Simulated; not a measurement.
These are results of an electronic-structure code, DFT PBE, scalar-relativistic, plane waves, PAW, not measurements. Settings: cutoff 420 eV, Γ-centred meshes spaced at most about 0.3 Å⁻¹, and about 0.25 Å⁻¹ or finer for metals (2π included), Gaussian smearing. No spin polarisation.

All energies are static (0 K, no zero-point motion).

Compare these two cells of LiY3, each relaxed at this level.

A.

```yaml
crystal:
  lattice:
    - [4.91971, 0.00000, 0.00000]
    - [0.00000, 4.91971, 0.00000]
    - [0.00000, 0.00000, 4.91971]
  atoms:
    - { symbol: Li, position: [0.00000, 0.00000, 0.00000] }
    - { symbol: Y, position: [0.50000, 0.50000, 0.00000] }
    - { symbol: Y, position: [0.50000, 0.00000, 0.50000] }
    - { symbol: Y, position: [0.00000, 0.50000, 0.50000] }
```

B.

```yaml
crystal:
  lattice:
    - [7.04012, 0.00000, 0.00000]
    - [-3.52006, 6.09692, 0.00000]
    - [0.00000, 0.00000, 5.58767]
  atoms:
    - { symbol: Li, position: [0.33333, 0.66667, 0.25000] }
    - { symbol: Li, position: [0.66667, 0.33333, 0.75000] }
    - { symbol: Y, position: [0.83188, 0.66375, 0.25000] }
    - { symbol: Y, position: [0.16812, 0.83188, 0.75000] }
    - { symbol: Y, position: [0.33625, 0.16812, 0.25000] }
    - { symbol: Y, position: [0.16812, 0.33625, 0.75000] }
    - { symbol: Y, position: [0.83188, 0.16812, 0.25000] }
    - { symbol: Y, position: [0.66375, 0.83188, 0.75000] }
```

Problem. Which form is favoured at zero pressure, and by what margin per atom?

Solution. B is lower, by 16 meV/atom. A has the Cu3Au (L1_2) type, space group Pm-3m (No. 221), 29.8 Å³/atom and no gap on its mesh; B has the Ni3Sn (D0_19) type, space group P6_3/mmc (No. 194), 30.0 Å³/atom and no gap. Counting all near atoms (those within 1.25 times the shortest distance at each site), A and B both have Li 12, Y 12. Even the lower one lies +0.18 eV/atom against the reference forms of the elements (uncorrected), so neither is stable at this level. Origin: A, reached from a Materials Project cell; B, invented. The lowest form computed isn't among them: it has Li and Y ordered on fcc sites, space group P4/mmm (No. 123), 29.1 Å³/atom and lies 120 meV/atom below the best shown.

The k mesh leaves some 4 meV/atom of noise in the energy of each metallic cell. Cells relaxed within their symmetry can be saddle points. Some types were kept out of the candidates beforehand, so the set may lack a known form.
